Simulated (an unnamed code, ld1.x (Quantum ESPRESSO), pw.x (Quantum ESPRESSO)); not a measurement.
**From atom to crystal: TM potential for Pt**

| Quantity | Value |
| --- | --- |
| Element | platinum |
| Generator | ld1.x (Quantum ESPRESSO) 7.5 |
| Type | norm-conserving Troullier–Martins (Kleinman–Bylander form) |
| Functional | PBE |
| Relativity | scalar-relativistic |
| Frozen core | [Xe] 4f14 |
| Valence charge | 10 |
| Reference configuration | 5d7 6s0 6p0 (charge +3) |
| Partial waves | 6p (bound, empty): rc 2.40 bohr; 5d (bound): rc 1.60 bohr; 6s (bound, empty): rc 1.80 bohr |
| Local potential | the s channel |
| Core correction | none |

Crystal test: sc Pt in pw.x 7.5, no spin, 12³ k-points, Fermi–Dirac smearing 0.01 Ry, cutoffs 85/340 Ry. The reference is all-electron LAPW (unnamed code) with the same functional, mesh and smearing; V0 and B0 come from Birch–Murnaghan fits to the pressures at five volumes. Errors are pseudo minus all-electron; Δ is the rms difference of the E(V) curves that follow from these fits, minima aligned, over ±6 % about the mean V0. Mesh and smearing are coarse, so the numbers serve the comparison and aren't converged zero-temperature values; the lattice is a test structure that the element need not adopt.

```csv
V (Å³/atom),P all-electron (GPa),P pseudo (GPa)
17.283,9.80,2.71
17.738,4.08,-2.80
18.193,-0.80,-7.46
18.648,-4.96,-11.38
19.103,-8.49,-14.69
```

All-electron: a0 = 2.626 Å (V0 = 18.11 Å³/atom), B0 = 184.3 GPa.

Pseudopotential: mean pressure error (GPa): -6.65; a0 (Å): 2.596; a0 error (%): -1.15; B0 error (%): +15.6; Δ (meV/atom): 26.5. This is a poor potential for the solid.

Problem. At the middle volume, how do free energy and pressure move when the wave cutoff is lowered (ecutrho kept at four times it)?

Solution.

| cutoff (Ry) | shift of F (meV/atom) | shift of P (GPa) |
| --- | --- | --- |
| 38 | +234.9 | -15.29 |
| 51 | +40.9 | +0.03 |
| 68 | +11.0 | -0.61 |

The run at the middle volume (84 k-points, 8 iterations) took about 13 s on one core of a shared host (Neoverse-V2, 96 threads, 742 GiB, load 62).
